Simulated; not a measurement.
# Mg3Cd2Se5: balancing the decomposition

These are results of DFT PBE, scalar-relativistic, plane waves, PAW, not measurements. Settings: cutoff 420 eV, Γ-centred meshes spaced at most about 0.3 Å⁻¹ (2π included), Gaussian smearing. No spin polarisation.

Formation energies are uncorrected and refer to the elements' standard structures at the same level.

Temperature and zero-point effects are left out. The reference form of Se is held partly by dispersion forces, which this level lacks.

A trial structure of Mg3Cd2Se5 (reached from: Mg and Cd ordered on rock salt sites; relaxed: space group R-3m (No. 166), a = 3.961 Å, c = 48.616 Å) has a formation energy of -0.929 eV/atom. At its composition the lowest mixture among the elements and 15 reference phases computed alike (others may be missing) consists of these:

```
        phase             source  ΔE_f (eV/atom)
 CdSe (F-43m)  Materials Project          -0.633
MgSe (P6_3mc)  Materials Project          -1.261
```

**Question.** Write the balanced decomposition and find its energy per atom, per formula unit and per mole of formula units.

**Answer.** Balancing Mg, Cd and Se gives Mg3Cd2Se5 → 2 CdSe + 3 MgSe. The left side holds 10 atoms, and the products take 4/10 (CdSe) and 6/10 (MgSe) of them. The mixture therefore lies at 4/10 × (-0.633) + 6/10 × (-1.261) = -1.010 eV/atom. The reaction energy is -1.010 − (-0.929) = -0.081 eV/atom. Times 10 atoms that is -0.810 eV per Mg3Cd2Se5, and times 96.485 it is -78 kJ per mole of Mg3Cd2Se5. Decomposition is downhill, so the trial structure is unstable against this mixture.
